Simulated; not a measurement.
**Computed properties of Mg2SO (ordering on zincblende)**

All numbers come from a plane-wave code. These are computed values for a spin-unpolarised cell that may be hypothetical; none is a measurement.

Structure: an ordered 4-atom cell of Mg2SO on the zincblende lattice (P-4m2), at its r2SCAN minimum. The symmetry is P-4m2 (No. 115, tetragonal); a = 3.675 Å, c = 4.884 Å in the conventional setting, 16.49 Å³ an atom. O is surrounded by 4 Mg at 2.06 Å; Mg is surrounded by 2 O at 2.06 Å and 2 S at 2.38 Å; S is surrounded by 4 Mg at 2.38 Å.

```xyz
4
Lattice="3.6749 0.0000 0.0000 0.0000 3.6749 0.0000 0.0000 0.0000 4.8840" Properties=species:S:1:pos:R:3 pbc="T T T"
O     0.0000    0.0000    0.0000
Mg    0.0000    1.8374    3.9624
S     1.8374    1.8374    2.4420
Mg    1.8374    0.0000    0.9215
```

Relaxed lattice by functional, symmetry kept:
```tsv
functional	k mesh	a (Å)	c (Å)	volume (Å³/atom)
PBE	6×6×6	3.686	4.985	16.93
r2SCAN	6×6×6	3.675	4.884	16.49
```

Band edges at fixed r2SCAN geometry:
```tsv
level	k mesh	gap (eV)	kind	edges	least direct gap (eV)	rough cost
PBE	8×8×6	1.64	indirect	R → Γ	1.79	12 core-seconds
r2SCAN	8×8×6	2.19	indirect	R → Γ	2.34	18 core-seconds
HSE06	6×6×4	2.68	indirect	R → Γ	2.85	100 core-seconds
PBE0	6×6×4	3.38	indirect	R → Γ	3.55	100 core-seconds
G0W0@PBE (196 empty bands, 120 eV, 4×4×4)	4×4×4	3.23	–	R → Γ (mesh)	–	2.9 core-minutes
```
PBE: smearing of 0.02 eV; the others have fixed occupations.
Wave cutoffs: 420 eV, 500 eV (r2SCAN).
The G0W0 gap is PBE's gap over the path plus the quasiparticle shift read on the mesh. The G0W0 figures hold for the stated bands, cutoff and mesh and aren't extrapolated.
Costs come from shared machines and give only the order; PBE's includes the band path.

HSE06 gives an indirect gap of 2.68 eV, from R to Γ; the least direct gap is 2.85 eV at Γ.

Set against the finite-basis gap of 3.23 eV from G0W0@PBE (196 empty bands, 120 eV, 4×4×4), the closest functional is PBE0, which differs by +0.15 eV, at about 6 times r2SCAN's cost; G0W0 itself took about 10 times r2SCAN's cost. The others: HSE06 -0.55, r2SCAN -1.04, PBE -1.59 eV. The yardstick's own error is a tenth of an eV or more. r2SCAN covers 53 % of the step from PBE to HSE06, while HSE06 needs about 6 times r2SCAN's cost (on a coarser mesh). All these functionals give a gap of the same kind, indirect.

r2SCAN (ground state on 6×6×4): The clamped-ion dielectric constant comes out as 3.51 along x and y, 3.88 along z. Born charges, averaged over directions: O -2.10, Mg +1.92, S -1.75 e.

The meshes of the hybrids are coarse, so their gaps aren't converged to the digits shown.
